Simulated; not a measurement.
Cu Kα1 powder pattern (kinematic, no thermal factors).
```
2θ (°)  relative intensity
 22.05                  72
 27.93                  12
 34.26                   3
 38.68                  90
 41.12                 100
 44.97                  12
 48.39                   3
 52.62                   6
 57.56                   2
 57.73                  35
 60.78                  10
 63.59                   2
 70.01                  14
 71.67                  36
 72.19                   4
 76.54                   5
 80.31                   2
 82.97                   9
 84.40                   1
 85.04                  16
 87.17                   4
 89.23                   4
```

The pattern is computed from a structure relaxed with DFT PBE, scalar-relativistic, plane waves, PAW. No spin polarisation. Its elements are Ca, N, Zr.

Q: Give the structure.

A: CaZrN.
Space group P6_3/mmc (No. 194). a = 4.652 Å, b = 4.652 Å, c = 5.230 Å, α = 90.00°, β = 90.00°, γ = 120.00°
```csv
atom,site,symmetry,x,y,z
Ca,2c,-6m2,0.6667,0.3333,0.7500
Zr,2a,-3m.,0.0000,0.0000,0.5000
N,2d,-6m2,0.6667,0.3333,0.2500
```

A pattern alone doesn't exclude other cells with like lines; this is the one computed.

Another cell of CaZrN relaxed alike, in P6_3mc, lies 1.40 eV/atom lower, so this cell isn't the stable form at this level.

The structure comes from a generated guess; another structure or a mixture of phases may lie lower.

Wall times with 6 atoms in the input, where recorded: PBE cell relaxation (2 runs), 42 to 44 s each; PBE single point, 61 s. They ran on one thread of Intel Xeon 6975P-C (Granite Rapids). Launch command: `dft run input.yaml --threads 1 --pin off --max-ram 2560MiB --backend cpu --events-out ev --progress --plain --runs-dir out`. Each time covers all that its run computed. The hosts were shared, so the times are rough. The program was a development build.
